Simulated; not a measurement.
## Two states of V2Cl2O

```
CELL_PARAMETERS angstrom
3.56898 0.00333 -0.01188
0.00298 3.20017 -0.00301
-0.02651 -0.00750 8.01117
ATOMIC_POSITIONS crystal
V 0.24634 0.26106 0.10041
V 0.74001 0.75211 0.90290
O 0.74316 0.24682 0.03851
Cl 0.23406 0.74846 0.33273
Cl 0.73807 0.24490 0.66574
```

The numbers come from plane-wave PAW DFT: PBE, with U_eff = 3.25 eV on V d (all-electron-ortho-atomic projectors), 420 eV, 5×6×3 (shifted by 0.5, 0, 0.5 steps) k points, fermi-dirac occupations (width 0.1 eV). Nothing was relaxed.

State A: V1 down, V2 up (collinear spin). State B: no moments (no spin polarisation).

**Question.** Compare the two self-consistent states.

**Answer.** State A is lower by 500.3 meV an atom at zero smearing; in free energy at this smearing B lies +494.7 meV an atom from A.

```json
{"state": "A", "free energy (meV/atom)": "0.0", "largest moment in a small sphere (μB)": "1.67", "net moment (μB/cell)": "0.00", "gap on mesh (eV)": "0.65", "pressure (GPa)": "9.0", "largest force (eV/Å)": "3.26"}
{"state": "B", "free energy (meV/atom)": "494.7", "largest moment in a small sphere (μB)": "0.00", "net moment (μB/cell)": "0.00", "gap on mesh (eV)": "0.16", "pressure (GPa)": "2.7", "largest force (eV/Å)": "2.42"}
```

Origin: a cell with a point defect, so it need not be a known compound. Caveats: an odd or shifted mesh can miss the band edges, so this level's true gap may be smaller; atoms or cell far from equilibrium; the k mesh is coarse if the cell is a metal; the gap is not wide against the smearing.

Cost: of two timed runs behind this (inputs of 5 atoms), the shorter needed 12 s of wall time and the longer 20 s, on one thread (processor not recorded). The program was a development build.
